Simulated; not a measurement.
Input

```yaml
crystal:
  lattice:
    - [4.9001102215, 0.0, 0.0]
    - [0.0, 4.9001102215, 0.0]
    - [0.0, 0.0, 4.9001102215]
  atoms:
    - { symbol: P, position: [0.0, 0.0, 0.0] }
    - { symbol: P, position: [0.5, 0.5, 0.5] }
    - { symbol: P, position: [0.25, 0.0, 0.5] }
    - { symbol: P, position: [0.75, 0.0, 0.5] }
    - { symbol: P, position: [0.5, 0.25, 1.0] }
    - { symbol: P, position: [0.5, 0.75, 0.0] }
    - { symbol: P, position: [0.0, 0.5, 0.25] }
    - { symbol: P, position: [0.0, 0.5, 0.75] }
hamiltonian:
  xc: pbe
  pseudopotentials:
    kind: paw
    paw:
      P: "pseudopotentials/P.paw"
basis:
  ecutwfc: 420
  fft_grid_basis: typed
kpoints:
  mp_grid: { grid: [7, 7, 7], shift: [0, 0, 0] }
magnetization:
  spin_polarized: false
scf:
  occupations: { method: fermi_dirac, width: 0.1 }
```

and its output:

```
Engine: dft, x86_64-unknown-linux-gnu
Pseudopotentials: kind: paw
Pseudopotential: P, paw, valence charge 5, recommended cutoff 420 eV (normal) 
Functional definition: PBE
  parameter kappa = 0.804
  parameter beta = 0.06672455060314922
  exchange = pbe_x(kappa = kappa, mu = beta*pi^2/3)
  correlation = pbe_c(beta = beta)
Crystal: 8 atoms, lattice volume = 117.657 Å³
Basis set: ecut = 420 eV, 2325 PW (Γ)
Bands: 28, of which v1, the nominal top of the filled ones, is band 20 counted from 1 (19 counted from 0)
Symmetry: 48 space group operations
Space group: Pm-3n (ITA 223), of the structure as read, at distance tolerance 4.9e-5 Å
k-points: 20 of 343
Non-local potential: P, projectors of the file, l = 0: 2, l = 1: 2, l = 2: 2
PAW form: soft (Blöchl's): semilocal exchange-correlation on the pseudo side does not see the compensation charge
PAW one-centre angular grid: P, 110 points (default); XC on 64 Gauss nodes
Initial density: superposition of atomic densities (neutral atoms: chi_scale 0, normalization atom), corrected by the library's trained network
Initial wavefunctions: pseudopotential atomic-orbital guess
Functional: x = pbe(κ = 0.804, μ = 0.2195149727645171), c = pbe(β = 0.06672455060314922)
SCF iter   1: F=—  HF=-6038.529232 eV  |F-HF|=—  |Δ(HF+E_count)|=         —  Δρ=3.16e-3  dr2=1.14e-2  ethr=1.77e-3  ⟨swp⟩=7.3  Hψ=3048  notcnv=0
SCF iter   2: F=—  HF=-6038.527258 eV  |F-HF|=—  |Δ(HF+E_count)|=   1.97e-3  Δρ=1.66e-3  dr2=2.50e-3  ethr=2.84e-5  ⟨swp⟩=2.1  Hψ=886  notcnv=0
SCF iter   3: F=—  HF=-6038.527070 eV  |F-HF|=—  |Δ(HF+E_count)|=   1.88e-4  Δρ=2.57e-4  dr2=5.24e-5  ethr=6.26e-6  ⟨swp⟩=2.2  Hψ=986  notcnv=0
SCF iter   4: F=—  HF=-6038.527076 eV  |F-HF|=—  |Δ(HF+E_count)|=   5.94e-6  Δρ=3.79e-5  dr2=7.11e-7  ethr=1.31e-7  ⟨swp⟩=2.3  Hψ=987  notcnv=0
iter 5 did not close the SCF: its close was put off for the readings that it lacked (scf_convergence_deferred on its scf_iter line)
SCF iter   5: F=-6038.527077 eV  HF=-6038.527077 eV  |F-HF|=1.82e-9  |Δ(HF+E_count)|=   5.28e-7  Δρ=3.87e-6  dr2=1.06e-8  ethr=1.78e-9  ⟨swp⟩=2.3  Hψ=1010  notcnv=0
SCF iter   6: F=-6038.527077 eV  HF=-6038.527077 eV  |F-HF|=3.55e-11  |Δ(HF+E_count)|=   2.66e-9  Δρ=6.51e-7  dr2=3.85e-10  ethr=2.64e-11  ⟨swp⟩=1.0  Hψ=1559  notcnv=0
SCF 1 converged in 6 iterations: F = -6038.527077 eV  dr2 = 3.85e-10
SCF converged after 6 iterations
Free energy (F): -6038.527077 eV
Harris-Foulkes:  -6038.527077 eV  (|F-HF|=3.55e-11)
Internal energy: -6038.363638 eV  (E = F + TS)
E sigma→0 (E₀):  -6038.445357 eV
Entropy (-TS):   -0.163439 eV (-20.430 meV/atom)
Fermi energy:    11.012352 eV
--- Per-component energies (eV) ---
  E_band       = 181.544583
  E_kinetic    = 554.415569
  E_local      = -151.728224  (includes V_loc(G=0)·N_el)
  E_nonlocal   = 268.496005
  E_hartree    = 26.695414
  E_xc         = -489.022328
  E_vxc        = -483.527799  (∫ρ·V_xc dr)
  E_paw        = -4553.550683  (= ΣΔE_a)
  E_vpaw       = -59.501857  (= ΣTr[D̂ρ^β])
  E_aug_tail   = 0.000029  (compensation charges beyond the density's cutoff)
  E_ewald      = -1693.669419
  E_smearing   = -0.163439  (= −TS)
  E_closure    = 0.000000  (closes the sum)
  Σ components = -6038.527077   (vs F -6038.527077, Δ=0.00e0)
```

Cost: the run behind this (8 atoms in its input) took 3.2 s (wall time) on 2 threads (processor not recorded). The program was a development build.
